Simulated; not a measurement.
Cu Kα1 powder pattern (kinematic, no thermal factors).
2θ (°) (relative intensity): 11.34 (5), 11.40 (7), 14.82 (5), 17.30 (45), 17.57 (12), 17.61 (16), 20.01 (79), 21.93 (7), 22.80 (7), 22.92 (2), 23.92 (7), 26.52 (17), 26.62 (100), 26.93 (26), 27.11 (33), 27.50 (57), 27.57 (7), 29.31 (14), 29.33 (9), 29.89 (2), 30.34 (1), 30.41 (3), 30.88 (3), 32.19 (11), 32.88 (7), 34.49 (4), 34.67 (3), 34.67 (4), 35.57 (1), 35.65 (7), 36.32 (2), 36.38 (4), 37.31 (16), 37.46 (2), 37.64 (6), 38.59 (36), 38.64 (4), 38.72 (16), 40.59 (2), 40.67 (2), 40.73 (11), 41.05 (1), 41.14 (1), 43.72 (10), 44.44 (2), 44.57 (9), 44.71 (6), 44.90 (1), 45.52 (4), 46.57 (2), 46.82 (10), 46.98 (3), 47.06 (24), 47.31 (22), 47.33 (1), 47.39 (2), 47.44 (1), 47.79 (23), 47.92 (10), 47.97 (30), 48.34 (7), 48.58 (5), 48.67 (24), 48.96 (14), 49.15 (6), 49.80 (9), 50.15 (8), 53.07 (5), 53.14 (1), 53.66 (1), 53.69 (5), 54.42 (1), 54.53 (5), 54.54 (6), 54.62 (3), 54.66 (8), 54.66 (4), 54.84 (2), 54.91 (6), 55.52 (1), 55.56 (2), 55.90 (5), 56.31 (3), 56.40 (4), 56.76 (3), 56.86 (10), 56.88 (1), 56.93 (1), 57.26 (3), 57.63 (1), 57.76 (1), 57.80 (2), 57.84 (3), 57.92 (2), 58.61 (1), 60.66 (2), 60.84 (1), 61.34 (2), 61.74 (3), 62.34 (2), 62.52 (4), 62.89 (1), 63.12 (3), 63.86 (3), 64.22 (2), 64.34 (1), 64.53 (1), 65.58 (1), 65.64 (1), 65.74 (2), 65.83 (3), 66.53 (1), 66.61 (1), 66.81 (3), 67.13 (1), 67.40 (4), 67.66 (1), 69.35 (5), 69.59 (4), 69.60 (1), 69.67 (1), 70.34 (2), 73.15 (1), 73.21 (4), 73.86 (1), 74.01 (3), 74.07 (2), 74.35 (3), 74.47 (4), 74.53 (2), 74.67 (2), 74.78 (4), 74.92 (2), 75.14 (1), 75.23 (4), 75.60 (4), 75.85 (1), 76.37 (3), 77.18 (1), 77.64 (4), 77.78 (2), 78.03 (1), 78.05 (1), 78.06 (4), 78.19 (2), 78.46 (2), 78.90 (1), 79.81 (3), 81.61 (1), 81.69 (4), 82.20 (1), 82.39 (2), 82.84 (2), 83.05 (2), 83.86 (2), 84.38 (3), 85.82 (1), 85.88 (5), 85.98 (2), 86.44 (2), 86.62 (7), 86.86 (1), 87.39 (1), 87.74 (1), 88.26 (2), 88.63 (2), 88.66 (2), 89.20 (1), 89.66 (1)

The pattern is computed from a structure relaxed with DFT PBE, scalar-relativistic, plane waves, PAW. No spin polarisation. Its elements are Br, Zn.

Task: Give the structure.

Result: ZnBr₂.
Space group P2_1 (No. 4). a = 7.847 Å, b = 6.616 Å, c = 7.887 Å, α = 90.00°, β = 98.79°, γ = 90.00°
```tsv
atom	site	symmetry	x	y	z
Zn	2a	1	0.9573	0.2242	0.6522
Zn	2a	1	0.3589	0.0221	0.0532
Br	2a	1	0.1155	0.3769	0.4418
Br	2a	1	0.1191	0.2463	0.9428
Br	2a	1	0.6728	0.3713	0.6675
Br	2a	1	0.5996	0.2589	0.1508
```

A pattern alone doesn't exclude other cells with like lines; this is the one computed.

The cell was found from a structure generator's guess, not taken from experiment.

Wall times with 12 atoms in the input, where recorded: PBE cell relaxation, 13 s; PBE single point, 45 s. They ran on 4 threads of AMD EPYC 9R45 (Zen 5). Launch command: `dft run input.yaml --threads 4 --pin off --max-ram 8192MiB --backend cpu --events-out ev --progress --plain --runs-dir out`. The times give a sense of scale, and aren't a controlled comparison. The hosts were shared, so the times are rough. The program was a development build.
